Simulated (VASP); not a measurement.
Set up this calculation in VASP 6.6.1, as the native input.

- Task: single point
- Functional: HSE(alpha, omega)
- Potentials or basis: VASP PAW PBE potentials, release 64 (Ti_sv, C)
- Cutoff: 520 eV
- k mesh: 5 × 5 × 3
- Occupations: fermi-dirac, width 0.05 eV
- Spin: no spin polarisation
- Screening parameter: 0.15
- Grid for exact exchange (PRECFOCK): Fast
- Further INCAR settings: ALGO = Normal; EDIFF = 1e-06; NBANDS = 21

Crystal: Ti2C.

```
Ti C
1.0
     3.02465    0.00000    0.00000
    -1.51232    2.61942    0.00000
     0.00000    0.00000    4.83839
Ti C
2 1
Cartesian
  0.0000 1.7463 3.6739
  1.5123 0.8731 1.1645
  0.0000 0.0000 0.0000
```

The cell was built by a generator and needn't be a form met in nature.

These files were run (other wordings do the same):

POSCAR

```
Ti2C
1.0
    3.0246500000      0.0000000000      0.0000000000
   -1.5123200000      2.6194200000      0.0000000000
    0.0000000000      0.0000000000      4.8383900000
Ti C
2 1
Direct
    0.3333300000      0.6666700000      0.7593300000
    0.6666700000      0.3333300000      0.2406700000
    0.0000000000      0.0000000000      0.0000000000
```

INCAR.step1

```
SYSTEM = Ti2C
ALGO = Normal
EDIFF = 1E-5
ENCUT = 520
GGA = PE
ISIF = 2
ISMEAR = -1
LASPH = .TRUE.
LCHARG = .FALSE.
LREAL = .FALSE.
LWAVE = .TRUE.
NBANDS = 21
NELM = 60
PREC = Accurate
SIGMA = 0.05
```

INCAR.step2

```
SYSTEM = Ti2C
AEXX = 0.25
ALGO = Normal
EDIFF = 1E-6
ENCUT = 520
GGA = PE
HFSCREEN = 0.15
ISIF = 2
ISMEAR = -1
ISTART = 1
LASPH = .TRUE.
LCHARG = .FALSE.
LHFCALC = .TRUE.
LREAL = .FALSE.
LWAVE = .FALSE.
NBANDS = 21
NELM = 60
PREC = Accurate
PRECFOCK = Fast
SIGMA = 0.05
```

KPOINTS

```
k-points
0
G
  5 5 3
  0 0 0
```

Potentials or basis: VASP PAW PBE potentials, release 64 (Ti_sv, C).

Run with:

```sh
$ cat potpaw_PBE.64/Ti_sv/POTCAR potpaw_PBE.64/C/POTCAR > POTCAR
$ cp INCAR.step1 INCAR
$ mpirun -np 1 vasp_std > vasp.out
$ cp INCAR.step2 INCAR
$ mpirun -np 1 vasp_std > vasp.out
```

Results of the run:

```json
{"Pressure": "2.0 GPa", "Largest force": "0.284 eV/Å", "Band gap on the k mesh": "none (metal or under the smearing width)"}
```

Caveat: the k mesh is coarse (spacing up to 0.48 Å⁻¹), so the values aren't converged, least of all with exact exchange; the PAW data sets were made with another functional, which shifts forces and pressure a little.

Wall time 29 min on 1 thread of Intel(R) Xeon(R) Platinum 8375C CPU @ 2.90GHz (Ice Lake) (shared host), peak memory 0.27 GiB.
